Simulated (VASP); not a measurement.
# TaS2 in VASP: further runs

Runs on TaS2. Level: PBE+D3(BJ). Tasks: single point.

Everything below comes from runs of VASP 6.6.1. Logs are shortened: lines on timing, memory, paths and dates and some standing lists are left out, and cuts for length are marked.

**1. Starting point**

The cell holds a slab with vacuum, 3 atoms: a = 3.312 Å, b = 3.312 Å, c = 32.000 Å, α = 90.00°, β = 90.00°, γ = 120.00°.

The cell was built by a generator and needn't be a form met in nature.

**2. Single point, PBE+D3(BJ)**

File INCAR:

```
  PREC = Accurate
  ENCUT = 520
  EDIFF = 1E-6
  ISMEAR = 0
  SIGMA = 0.1
  LREAL = F
  LASPH = T
  NELM = 100
  ALGO = Fast
  ISIF = 2
  LWAVE = F
  LCHARG = F
  LDIPOL = T
  IDIPOL = 3
  DIPOL = 0.5 0.5 0.500
  GGA = PE
  IVDW = 12
  NBANDS = 18
```

File KPOINTS:

```
regular mesh
0
Gamma
  15 15 1
```

File POSCAR:

```
TaS2
1.0
    3.3120782421      0.0000000000      0.0000000000
   -1.6560391211      2.8683438970      0.0000000000
    0.0000000000      0.0000000000     32.0000000000
Ta S
1 2
Direct
    0.0000000000      0.0000000000      0.5000000000
    0.3333333333      0.6666666667      0.5489545729
    0.3333333333      0.6666666667      0.4510454271
```

Potentials or basis: VASP PAW PBE potentials, release 64 (Ta_pv, S).

On the command line:

```sh
cat potpaw_PBE.64/Ta_pv/POTCAR potpaw_PBE.64/S/POTCAR > POTCAR
mpirun -np 1 vasp_std > vasp.out
```

OUTCAR:

```text
PREC = Accurate
   ENCUT = 520
   EDIFF = 1E-6
   ISMEAR = 0
   LREAL = F
   LASPH = T
   NELM = 100
   ISIF = 2
   GGA = PE
   IVDW = 12
 IVDW          = 12

 ion  position               nearest neighbor table
   1  0.000  0.000  0.500-   2 2.47   3 2.47   2 2.47   3 2.47   2 2.47   3 2.47
   2  0.333  0.667  0.549-   1 2.47   1 2.47   1 2.47
   3  0.333  0.667  0.451-   1 2.47   1 2.47   1 2.47

  LATTYP: Found a hexagonal cell.
 ALAT       =     3.3120782421
 C/A-ratio  =     9.6616075047

  Lattice vectors:

 A1 = (   3.3120782421,   0.0000000000,   0.0000000000)
 A2 = (  -1.6560391211,   2.8683438970,   0.0000000000)
 A3 = (   0.0000000000,   0.0000000000,  32.0000000000)

Analysis of symmetry for initial positions (statically):
=====================================================================
 Subroutine PRICEL returns:
 Original cell was already a primitive cell.

 Routine SETGRP: Setting up the symmetry group for a
 hexagonal supercell.

 Subroutine GETGRP returns: Found 12 space group operations
 (whereof 12 operations were pure point group operations)
 out of a pool of 24 trial point group operations.

The static configuration has the point symmetry D_3h.

Analysis of symmetry for dynamics (positions and initial velocities):
=====================================================================
 Subroutine PRICEL returns:
 Original cell was already a primitive cell.

 Routine SETGRP: Setting up the symmetry group for a
 hexagonal supercell.

 Subroutine GETGRP returns: Found 12 space group operations
 (whereof 12 operations were pure point group operations)
 out of a pool of 24 trial point group operations.

The dynamic configuration has the point symmetry D_3h.

 Subroutine INISYM returns: Found 12 space group operations
 (whereof 12 operations are pure point group operations),
 and found     1 'primitive' translations

----------------------------------------------------------------------------------------

                                     Primitive cell

  volume of cell :     304.0057

  direct lattice vectors                    reciprocal lattice vectors
     3.312078242  0.000000000  0.000000000     0.301925235  0.174316615  0.000000000
    -1.656039121  2.868343897  0.000000000     0.000000000  0.348633231  0.000000000
     0.000000000  0.000000000 32.000000000     0.000000000  0.000000000  0.031250000

  length of vectors
     3.312078242  3.312078242 32.000000000     0.348633231  0.348633231  0.031250000

  position of ions in fractional coordinates (direct lattice)
     0.000000000  0.000000000  0.500000000
     0.333333333  0.666666667  0.548954573
     0.333333333  0.666666667  0.451045427

  ion indices of the primitive-cell ions
   primitive index   ion index
                 1           1
                 2           2
                 3           3

----------------------------------------------------------------------------------------

 KPOINTS: regular mesh

Automatic generation of k-mesh.
 Grid dimensions read from file:
 generate k-points for:   15   15    1

 Generating k-lattice:

  Cartesian coordinates                     Fractional coordinates (reciprocal lattice)
     0.020128349  0.011621108  0.000000000     0.066666667  0.000000000  0.000000000
     0.000000000  0.023242215  0.000000000     0.000000000  0.066666667  0.000000000
     0.000000000  0.000000000  0.031250000     0.000000000  0.000000000  1.000000000

  Length of vectors
     0.023242215  0.023242215  0.031250000

  Shift w.r.t. Gamma in fractional coordinates (k-lattice)
     0.000000000  0.000000000  0.000000000

 Subroutine IBZKPT returns following result:
 ===========================================

 Found     27 irreducible k-points:

 Following reciprocal coordinates:
            Coordinates               Weight
  0.000000  0.000000  0.000000      1.000000
  0.066667  0.000000  0.000000      6.000000
  0.133333  0.000000  0.000000      6.000000
  0.200000 -0.000000  0.000000      6.000000
  0.266667  0.000000  0.000000      6.000000
  0.333333  0.000000  0.000000      6.000000
[... 16 lines left out ...]
  0.333333  0.200000  0.000000     12.000000
  0.400000  0.200000  0.000000      6.000000
 [... further k-points ...]
   k-points           NKPTS =     27   k-points in BZ     NKDIM =     27   number of bands    NBANDS=     18
   number of dos      NEDOS =    301   number of ions     NIONS =      3
   total plane-waves  NPLWV = 188160
   dimension x,y,z NGX =    28 NGY =   28 NGZ =  240
   dimension x,y,z NGXF=    56 NGYF=   56 NGZF=  480
   ions per type =               1   2
   NGX,Y,Z   is equivalent  to a cutoff of  14.05, 14.05, 12.47 a.u.
   NGXF,Y,Z  is equivalent  to a cutoff of  28.11, 28.11, 24.94 a.u.
 SYSTEM =  unknown system
   PREC   = accura    normal or accurate (medium, high low for compatibility)
   ISTART =      0    job   : 0-new  1-cont  2-samecut
   ICHARG =      2    charge: 1-file 2-atom 10-const
   ISPIN  =      1    spin polarized calculation?
   LNONCOLLINEAR =      F non collinear calculations
   LSORBIT =      F    spin-orbit coupling
   LASPH  =      T    aspherical Exc in radial PAW
   ENCUT  =  520.0 eV  38.22 Ry    6.18 a.u.   6.16  6.16 59.50*2*pi/ulx,y,z
   NELM   =    100;   NELMIN=  2; NELMDL= -5     # of ELM steps
   EDIFF  = 0.1E-05   stopping-criterion for ELM
   LREAL  =      F    real-space projection
   EDIFFG = 0.1E-04   stopping-criterion for IOM
   NSW    =      0    number of steps for IOM
   IBRION =     -1    ionic relax: 0-MD 1-quasi-New 2-CG
   NFREE  =      0    steps in history (QN), initial steepest desc. (CG)
   ISIF   =      2    stress and relaxation
   ISYM   =      2    0-nonsym 1-usesym 2-fastsym
   POTIM  = 0.5000    time-step for ionic-motion
   TEBEG  =    0.0;   TEEND  =   0.0 temperature during run
   PSTRESS=    0.0 pullay stress
   NELECT =      23.0000    total number of electrons
   NUPDOWN=      -1.0000    fix difference up-down
   EMIN   =  10.00;   EMAX   =-10.00  energy-range for DOS
   EFERMI =   0.00;   METHOD = LEGACY
   ISMEAR =     0;   SIGMA  =   0.10  broadening in eV -4-tet -1-fermi 0-gaus
   EFERMI_NEDOS =   21; number of points for ismear=-14 and -15
   IALGO  =     68    algorithm
   IMIX   =      4    mixing-type and parameters
     AMIX     =   0.40;   BMIX     =  1.00
     AMIX_MAG =   1.60;   BMIX_MAG =  1.00
  volume/ion in A,a.u.               =     101.34       683.84
  Fermi-wavevector in a.u.,A,eV,Ry     =   0.692400  1.308446  6.522868  0.479417
  Thomas-Fermi vector in A             =   1.774322
   LORBIT       =      0    0 simple, 1 ext, 2 COOP (PROOUT), +10 PAW based schemes
   GGA     = PE    functional components
   LHFCALC =     F    Hartree Fock is set to
   AEXX    =    0.0000 exact exchange contribution
   IVDW    =    12    specifies the selected vdW correction
   LEPSILON=     F    determine dielectric tensor
   LRPA    =     F    only Hartree local field effects (RPA)
 non-spin polarized calculation
 RMM-DIIS sequential band-by-band and
 Gauss-broadening in eV      SIGMA  =   0.10
  energy-cutoff  :      520.00
  volume of cell :      304.01
 maximum number of plane-waves:      8228
 NGX is ok and might be reduce to    28
   NGX = 13   NGY = 13   NGZ =119

 number of electron      22.9999998 magnetization

 dipolmoment           0.000000      0.000000      0.000000 electrons x Angstroem

 Free energy of the ion-electron system (eV)
  ---------------------------------------------------
  ext. energy  EPLUGINS =         0.00000000
  ---------------------------------------------------
  free energy    TOTEN  =       -23.21511865 eV

  energy without entropy =      -23.20381855  energy(sigma->0) =      -23.20946860

 E-fermi :  -3.8735     XC(G=0):  -2.3325

 val. band max:       -3.8780710800   @ k =   0.2667   0.2000   0.0000
 cond. band min:      -3.8089786482   @ k =   0.4000   0.1333   0.0000
 fundamental gap:      0.0690924317
 Fermi energy:        -3.8735007908

 k-point     1 :       0.0000    0.0000    0.0000
  band No.  band energies     occupation
      1     -38.3811      2.00000
      2     -38.2544      2.00000
      3     -38.2544      2.00000
      4     -17.9322      2.00000
      5     -16.3696      2.00000
      6      -9.5019      2.00000
[... 10 lines left out ...]
     17       0.8572      0.00000
     18       1.7386      0.00000

 k-point     2 :       0.0667    0.0000    0.0000
  band No.  band energies     occupation
      1     -38.3785      2.00000
      2     -38.2685      2.00000
      3     -38.2576      2.00000
      4     -17.8678      2.00000
      5     -16.3500      2.00000
      6      -9.4233      2.00000
[... 10 lines left out ...]
     17       1.1506      0.00000
     18       1.8340      0.00000

 k-point     3 :       0.1333    0.0000    0.0000
  band No.  band energies     occupation
      1     -38.3710      2.00000
      2     -38.3082      2.00000
      3     -38.2667      2.00000
      4     -17.6818      2.00000
      5     -16.2935      2.00000
      6      -9.2005      2.00000
[... 10 lines left out ...]
     17       1.7517      0.00000
     18       2.0649      0.00000

 k-point     4 :       0.2000   -0.0000    0.0000
  band No.  band energies     occupation
      1     -38.3661      2.00000
      2     -38.3600      2.00000
      3     -38.2801      2.00000
      4     -17.3953      2.00000
      5     -16.2066      2.00000
      6      -8.8866      2.00000
[... 10 lines left out ...]
     17       2.2512      0.00000
     18       2.4205      0.00000

 k-point     5 :       0.2667    0.0000    0.0000
  band No.  band energies     occupation
      1     -38.4317      2.00000
      2     -38.3473      2.00000
      3     -38.2954      2.00000
      4     -17.0438      2.00000
      5     -16.1009      2.00000
      6      -8.6928      2.00000
[... 10 lines left out ...]
     17       2.6860      0.00000
     18       2.9223      0.00000

 k-point     6 :       0.3333    0.0000    0.0000
  band No.  band energies     occupation
      1     -38.4937      2.00000
      2     -38.3351      2.00000
      3     -38.3100      2.00000
      4     -16.6783      2.00000
      5     -15.9930      2.00000
      6      -8.9990      2.00000
[... 10 lines left out ...]
     17       3.4007      0.00000
     18       3.5400      0.00000

 k-point     7 :       0.4000   -0.0000    0.0000
  band No.  band energies     occupation
      1     -38.5416      2.00000
      2     -38.3256      2.00000
      3     -38.3214      2.00000
      4     -16.3662      2.00000
      5     -15.9033      2.00000
      6      -9.3838      2.00000
[... 10 lines left out ...]
     17       2.2878      0.00000
     18       3.8081      0.00000

 k-point     8 :       0.4667    0.0000    0.0000
  band No.  band energies     occupation
      1     -38.5677      2.00000
      2     -38.3276      2.00000
      3     -38.3204      2.00000
      4     -16.1826      2.00000
      5     -15.8519      2.00000
      6      -9.6092      2.00000
[... 10 lines left out ...]
     17       1.6584      0.00000
     18       4.0633      0.00000
[... 229 lines left out ...]
     17       2.7117      0.00000
     18       4.1060      0.00000

 k-point    20 :       0.4000    0.1333    0.0000
  band No.  band energies     occupation
      1     -38.5516      2.00000
      2     -38.3602      2.00000
      3     -38.3179      2.00000
      4     -16.1031      2.00000
      5     -15.8155      2.00000
      6      -9.3665      2.00000
[... 10 lines left out ...]
     17       2.1070      0.00000
     18       4.5612      0.00000

 k-point    21 :       0.2000    0.2000    0.0000
  band No.  band energies     occupation
      1     -38.4805      2.00000
      2     -38.3425      2.00000
      3     -38.3322      2.00000
      4     -16.5901      2.00000
      5     -15.9586      2.00000
      6      -8.7227      2.00000
[... 10 lines left out ...]
     17       3.4685      0.00000
     18       3.7137      0.00000

 k-point    22 :       0.2667    0.2000    0.0000
  band No.  band energies     occupation
      1     -38.5100      2.00000
      2     -38.3694      2.00000
      3     -38.3232      2.00000
      4     -16.2958      2.00000
      5     -15.8662      2.00000
      6      -8.9310      2.00000
[... 10 lines left out ...]
     17       3.3011      0.00000
     18       4.2090      0.00000

 k-point    23 :       0.3333    0.2000    0.0000
  band No.  band energies     occupation
      1     -38.5285      2.00000
      2     -38.3890      2.00000
      3     -38.3171      2.00000
      4     -16.0829      2.00000
      5     -15.7991      2.00000
      6      -9.0618      2.00000
[... 10 lines left out ...]
     17       2.7445      0.00000
     18       4.4704      0.00000

 k-point    24 :       0.4000    0.2000    0.0000
  band No.  band energies     occupation
      1     -38.5348      2.00000
      2     -38.3962      2.00000
      3     -38.3150      2.00000
      4     -16.0046      2.00000
      5     -15.7744      2.00000
      6      -9.1042      2.00000
[... 10 lines left out ...]
     17       2.4277      0.00000
     18       4.5930      0.00000

 [... further k-points ...]

------------------------ aborting loop because EDIFF is reached ----------------------------------------

 vacuum level on the upper side and lower side of the slab       (xc-potential included)        -0.007        -0.007

 Edisp (eV)   -0.86518

 E8    (eV) :    -0.3946

  FORCE on cell =-STRESS in cart. coord.  units (eV):
  Direction    XX          YY          ZZ          XY          YZ          ZX
  --------------------------------------------------------------------------------------
  -------------------------------------------------------------------------------------
  Total      -0.00713    -0.00713    -0.00303     0.00000    -0.00000     0.00000
  in kB      -0.03757    -0.03757    -0.01599     0.00000    -0.00000     0.00000
  external pressure =       -0.03 kB  Pullay stress =        0.00 kB

 VOLUME and BASIS-vectors are now :
 -----------------------------------------------------------------------------
  energy-cutoff  :      520.00
  volume of cell :      304.01
      direct lattice vectors                 reciprocal lattice vectors
     3.312078242  0.000000000  0.000000000     0.301925235  0.174316615  0.000000000
    -1.656039121  2.868343897  0.000000000     0.000000000  0.348633231  0.000000000
     0.000000000  0.000000000 32.000000000     0.000000000  0.000000000  0.031250000

 POSITION                                       TOTAL-FORCE (eV/Angst)
 -----------------------------------------------------------------------------------
      0.00000      0.00000     16.00000         0.000000      0.000000      0.000000
     -0.00000      1.91223     17.56655         0.000000      0.000000      0.006359
     -0.00000      1.91223     14.43345        -0.000000      0.000000     -0.006359
 -----------------------------------------------------------------------------------
    total drift:                                0.000000     -0.000000     -0.000000

  FREE ENERGIE OF THE ION-ELECTRON SYSTEM (eV)
  ---------------------------------------------------
  free  energy   TOTEN  =       -24.0803011268 eV

  energy  without entropy=      -24.0690010327  energy(sigma->0) =      -24.07465108

 vacuum level on the upper side and lower side of the slab         2.011         2.011
```

It took 3 min on 1 thread of AMD EPYC 9R45 (Zen 5), shared host; peak memory 0.46 GiB.

What came out:

- Free energy: -24.0803 eV
- Largest force: 0.006 eV/Å
- Band gap on the k mesh: none (metal or under the smearing width)
- Dispersion energy per atom: -0.288 eV

Forces on the atoms (eV/Å):
```
Ta   0.000  0.000  0.000
S    0.000  0.000  0.006
S    0.000  0.000 -0.006
```

Spin-orbit coupling is left out, which matters for the levels of Ta.

**3. Single point, PBE+D3(BJ)**

This run uses another cell than the first one, of 101.08 Å³/atom, 0.997 times its volume.

File INCAR:

```
SYSTEM = TaS2
PREC = Accurate
ENCUT = 520
EDIFF = 1E-6
ISMEAR = 0
SIGMA = 0.1
LREAL = .False.
LASPH = .True.
NELM = 100
ALGO = Fast
ISIF = 2
LWAVE = .False.
LCHARG = .True.
LDIPOL = .True.
IDIPOL = 3
DIPOL = 0.5 0.5 0.500
GGA = PE
IVDW = 12
LELF = .True.
LVHAR = .True.
LVACPOTAV = .True.
NBANDS = 18
```

File KPOINTS:

```
Automatic mesh
0
Gamma
  15 15 1
  0 0 0
```

File POSCAR:

```
TaS2
1.0
    3.3078916278      0.0000000000      0.0000000000
   -1.6539458139      2.8647181826      0.0000000000
    0.0000000000      0.0000000000     32.0000000000
Ta S
1 2
Direct
    0.0000000000      0.0000000000      0.5000000000
    0.3333333333      0.6666666667      0.5491037819
    0.3333333333      0.6666666667      0.4508962181
```

Potentials or basis: VASP PAW PBE potentials, release 64 (Ta_pv, S).

On the command line:

```sh
cat potpaw_PBE.64/Ta_pv/POTCAR potpaw_PBE.64/S/POTCAR > POTCAR
mpirun -np 1 vasp_std > vasp.out
```

Wall time 3.2 min (1 thread of AMD EPYC 9R45 (Zen 5), shared host); peak memory 0.48 GiB.

Results (log left out):

```
Free energy                     : -24.0799 eV
Largest force                   : 0.056 eV/Å
Band gap on the k mesh          : none (metal or under the smearing width)
Dispersion energy per atom      : -0.289 eV
Work function of the upper face : 5.88 eV
Work function of the lower face : 5.88 eV
```

Forces in eV/Å, atoms in the order of the input:
```
Ta   0.000  0.000  0.000
S    0.000  0.000 -0.056
S    0.000  0.000  0.056
```

Levels at points of the mesh, in eV from the Fermi level:
```csv
k point,band 8,band 9,band 10,band 11,band 12,band 13,band 14,band 15
"(0.00, 0.00, 0.00)",-2.36,-1.61,-1.23,-1.23,0.96,3.33,3.33,3.38
```

The run has no spin-orbit coupling, so splittings on Ta are missing.
